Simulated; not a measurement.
**Structure optimisation: chromium, hcp**

Theory: DFT, PBEsol, plane waves (420 eV) with PAW, scalar-relativistic. (PAW data from PBE, frozen cores regenerated.)

k-point mesh 14×14×8, Fermi-Dirac smearing 0.05 eV, starting moments 1.50 ×2 μB. Cell and atoms relax.

Starting structure:

```yaml
crystal:
  lattice:
    - [2.569259227, 0.0, 0.0]
    - [-1.2846296135, 2.2250437595, 0.0]
    - [0.0, 0.0, 4.1956003177]
  atoms:
    - { symbol: Cr, position: [0.3333333333, 0.6666666667, 0.25], spin: 1.5 }
    - { symbol: Cr, position: [0.6666666667, 0.3333333333, 0.75], spin: 1.5 }
hamiltonian:
  xc: pbesol
  pseudopotentials:
    kind: paw
    paw:
      Cr: "pseudopotentials/Cr.paw"
basis:
  ecutwfc: 420
  fft_grid_basis: typed
kpoints:
  mp_grid: { grid: [14, 14, 8], shift: [0, 0, 0] }
magnetization:
  spin_polarized: true
scf:
  occupations: { method: fermi_dirac, width: 0.05 }
relax:
  max_steps: 60
  f_tol: 0.01
  cell: {}
```

Q: What cell does the relaxation end in?

A: P6_3/mmc with a = 2.457 Å, c = 4.394 Å (c/a = 1.789); 11.49 Å³ per atom against 11.99 at the start (-4.2 %).

Q: How much energy does the relaxation gain?

A: 62.4 meV per atom.

Q: Which magnetic state does it end in?

A: non-magnetic.

The PBEsol relaxation behind this (2 atoms in its input) took 22 s (wall time) on 2 threads (processor not recorded). The program was a development build.
